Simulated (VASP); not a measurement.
Crystal: HgSe.

```
Hg Se
1.0
     3.57366    0.00000    0.00000
     0.00000    3.57366    0.00000
     0.00000    0.00000    3.57366
Hg Se
1 1
Direct
  0.00000 0.00000 0.00000
  0.50000 0.50000 0.50000
```

The cell was built by a generator and needn't be a form met in nature.

Program: VASP 6.6.1. Alike in all runs: task single point; potentials or basis VASP PAW PBE potentials, release 64 (Hg, Se); no spin polarisation; cell as given; cutoff (eV) 520; smearing fermi-dirac 0.02 eV.

Task: Order these runs on this cell by their pressure, lowest first.
A. level HSE06; k mesh 4 × 4 × 4; exchange at q = 0 truncated; grid for exact exchange (PRECFOCK) Normal; screening parameter 0.2079 1/A; mesh quality coarse
B. level PBE; k mesh 6 × 6 × 6; mesh quality not flagged
C. level PBEsol; k mesh 6 × 6 × 6; mesh quality not flagged

Result: C (-2.7 GPa), A (-0.7 GPa), B (1.6 GPa).

Caveats: some runs use coarse meshes; the PAW data sets were made with another functional, which shifts forces and pressure a little (some runs).

Wall times with 2 atoms in the input: PBEsol single point, 13 s; PBE single point, 13 s; HSE06 single point, 5.4 min. They ran on one MPI rank of Intel Xeon Platinum 8488C (Sapphire Rapids). Launch command: `mpirun -np 1 vasp_std > vasp.out`. This isn't a like-for-like benchmark. The hosts were shared, so the times are rough.
